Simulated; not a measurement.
Method: DFT PBE, scalar-relativistic, plane waves, PAW. Settings: cutoff 420 eV, Γ-centred meshes spaced at most about 0.3 Å⁻¹, and about 0.25 Å⁻¹ or finer for metals (2π included), Gaussian smearing. No spin polarisation in the final relaxations.

These are static total energies at zero pressure. All come from trial cells, and lower structures may exist.

Task: Order these relaxed structures of InGe3S2 by energy, lowest first, with the energy over the lowest of them.
A.

```
In Ge S
1.0
    -2.77133    2.77133    4.81535
     2.77133   -2.77133    4.81535
     2.77133    2.77133   -4.81535
In Ge S
1 3 2
Direct
  0.50000 0.50000 0.00000
  0.50000 0.00000 0.50000
  0.00000 0.50000 0.50000
  0.00000 0.00000 0.00000
  0.75000 0.25000 0.50000
  0.25000 0.75000 0.50000
```

B.

```
In Ge S
1.0
     3.68326    0.00000    0.00000
    -1.84163    3.18979    0.00000
     0.00000    0.00000   10.86487
In Ge S
1 3 2
Direct
  0.00000 0.00000 0.00000
  0.33333 0.66667 0.19929
  0.66667 0.33333 0.80071
  0.00000 0.00000 0.50000
  0.33333 0.66667 0.65006
  0.66667 0.33333 0.34994
```

C.

```
In Ge S
1.0
     3.74916   -4.98764    0.00000
     3.74916    4.98764    0.00000
     0.00000    0.00000    3.71860
In Ge S
1 3 2
Direct
  0.50000 0.50000 0.00000
  0.21640 0.78360 0.00000
  0.78360 0.21640 0.00000
  0.00000 0.00000 0.50000
  0.00000 0.50000 0.50000
  0.50000 0.00000 0.50000
```

D.

```
In Ge S
1.0
     6.56823    0.00000    0.00000
    -3.28411    5.68825    0.00000
     0.00000    0.00000    3.75987
In Ge S
1 3 2
Cartesian
  0.0000 0.0000 0.0000
  3.2841 0.0000 1.8799
  1.6421 2.8441 1.8799
  -1.6421 2.8441 1.8799
  3.2841 1.8961 0.0000
  0.0000 3.7922 0.0000
```

Result: B (0 meV/atom), C (119 meV/atom), D (141 meV/atom), A (269 meV/atom). Forms: B P-3m1; C Cmmm; D P6/mmm; A I4/mmm.

In P-3m1, Cmmm, P6/mmm, I4/mmm an odd number of electrons in the primitive cell allows no gap without spin; a larger cell or a magnetic state could open one. Cells relaxed within their symmetry can be saddle points. Some candidate types were left out of the draw beforehand, so a known form may be missing.

Timing: 4 of the runs behind this (PBE cell relaxation; inputs of 6 atoms) needed 4.5 to 6.9 min of wall time each, on one thread of Intel Xeon at 2.5 GHz (Skylake/Cascade Lake). Launch command: `dft run input.yaml --threads 1 --pin off --max-ram 2560MiB --backend cpu --events-out ev --progress --plain --runs-dir out`. The hosts were shared, so the times are rough. The program was a development build.
